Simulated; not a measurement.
## A plane-wave run on CdGeBr₂N

Input file of the program:

```yaml
crystal:
  lattice:
    - [4.220775, 4.292882, -0.046506]
    - [4.36872, -4.440827, 0.027085]
    - [0.009381, 0.035548, -4.144257]
  atoms:
    - { symbol: Cd, position: [0.99516, 0.998803, 0.019195] }
    - { symbol: "N", position: [0.258209, 0.73432, 0.97649] }
    - { symbol: Ge, position: [0.745349, 0.255143, 0.998625] }
    - { symbol: Br, position: [0.245113, 0.226363, 0.488585] }
    - { symbol: Br, position: [0.771325, 0.769994, 0.533719] }
kpoints:
  mp_grid: { grid: [3, 3, 4], shift: [0.5, 0.5, 0.5] }
magnetization:
  spin_polarized: false
scf:
  occupations: { method: fermi_dirac }
  lower_state_search: "off"
  max_iter: 200
hamiltonian:
  pseudopotentials: { kind: paw }
  xc: rpbe
basis:
  ecutwfc: 420
  fft_grid_basis: typed
output:
  forces: true
  stress: true
  eigenvalues: true
  populations: true
  elf: true
  write_potential: true
  volumetric_format: npy
  dos:
    e_range: [-12, 8]
    de: 0.05
    projected: { site_lists: { Br: [Br], Cd: [Cd], Ge: [Ge], "N": ["N"] } }
checkpoint:
  read: saved_state
```

The run starts from an earlier solution of this cell. 

Output (shortened):

```
Pseudopotentials: kind: paw
Pseudopotential: Cd, paw, valence charge 20, recommended cutoff 420 eV (normal), Cd.paw
Pseudopotential: N, paw, valence charge 5, recommended cutoff 420 eV (normal), N.paw
Pseudopotential: Ge, paw, valence charge 14, recommended cutoff 420 eV (normal), Ge.paw
Pseudopotential: Br, paw, valence charge 7, recommended cutoff 420 eV (normal), Br.paw
Functional definition: RPBE
  exchange = rpbe_x(kappa = kappa, mu = beta*pi^2/3)
  correlation = pbe_c(beta = beta)
Crystal: 5 atoms, lattice volume = 155.390 Å³
Basis set: ecut = 420 eV, 3023 PW (Γ), exchange–correlation on 90×90×60 points (8 copies of the dense FFT grid, shifted against one another)
Bands: 32, of which v1, the nominal top of the filled ones, is band 27 counted from 1 (26 counted from 0)
Symmetry: 1 space group operations
Space group: P1 (ITA 1), of the structure as read, at distance tolerance 5.4e-5 Å
k-points: 18 of 36 (time reversal used)
Initial density: read from a saved state, or passed on in memory by an earlier SCF of this step, an earlier step, the calling program or the single point that the run made first
Functional: x = rpbe, c = pbe(β = 0.0667)
SCF iter   1: F=—  Δρ=1.52e-3  dr2=2.18e-3
SCF iter   2: F=—  Δρ=7.50e-4  dr2=4.81e-4
SCF iter   3: F=—  Δρ=7.61e-4  dr2=5.39e-4
SCF iter   4: F=—  Δρ=1.93e-4  dr2=7.39e-5
SCF iter   5: F=—  Δρ=9.46e-5  dr2=5.43e-6
SCF iter   6: F=—  Δρ=2.83e-5  dr2=1.53e-6
SCF iter   7: F=—  Δρ=1.46e-5  dr2=4.95e-7
SCF iter   8: F=—  Δρ=1.32e-5  dr2=1.11e-7
SCF iter   9: F=-18520.7876 eV  Δρ=3.13e-6  dr2=1.08e-8
Free energy (F): -18520.7876 eV
Harris-Foulkes:  -18520.7876 eV  (|F-HF|=6.26e-8)
Internal energy: -18520.4542 eV  (E = F + TS)
E sigma→0 (E₀):  -18520.6209 eV
Entropy (-TS):   -0.3335 eV (-66.698 meV/atom)
Fermi energy:    3.3126 eV
--- Per-component energies (eV) ---
  E_band       = -883.8640
  E_kinetic    = 995.3086
  E_local      = -8908.8407  (includes V_loc(G=0)·N_el)
  E_nonlocal   = 630.4768
  E_hartree    = 3917.1580
  E_xc         = -834.7213
  E_vxc        = -556.9938  (∫ρ·V_xc dr)
  E_paw        = -10741.4854  (= ΣΔE_a)
  E_vpaw       = -878.1319  (= ΣTr[D̂ρ^β])
  E_aug_tail   = 0.0004  (compensation charges beyond the density's cutoff)
  E_ewald      = -3577.9193
  E_core_change = -0.4314  (= ΣΔE_core)
  E_smearing   = -0.3335  (= −TS)
--- Forces (eV/Å), atoms counted from 1 ---
  atom   1  Cd    -0.1123     6.2462    -0.2417
  atom   2  N     -0.0047    -0.7068    -0.0845
  atom   3  Ge     0.1265    -5.2812     0.3138
  atom   4  Br     0.3427    -0.1000    -0.0506
  atom   5  Br    -0.3523    -0.1582     0.0630
--- Stress (GPa, compression-positive) ---
       -0.8086      -0.7132      -0.4102
       -0.7132       8.2393      -0.9918
       -0.4102      -0.9918      -0.5099
  P = ⅓ Tr σ = 2.3069 GPa (23.069 kbar)
```

Total energies depend on the potentials used, so only differences within one code and one set of settings carry meaning.

Origin: a cell with a point defect, so it need not be a known compound. Caveats: many states at the Fermi level without spin polarisation, so a magnetic state may lie lower; the k mesh is coarse if the cell is a metal; atoms or cell far from equilibrium; forces of this functional can be a tenth off on these datasets.

Cost: the run behind this (5 atoms in its input) took 15 s of wall time on 2 threads (processor not recorded). The program was a development build.
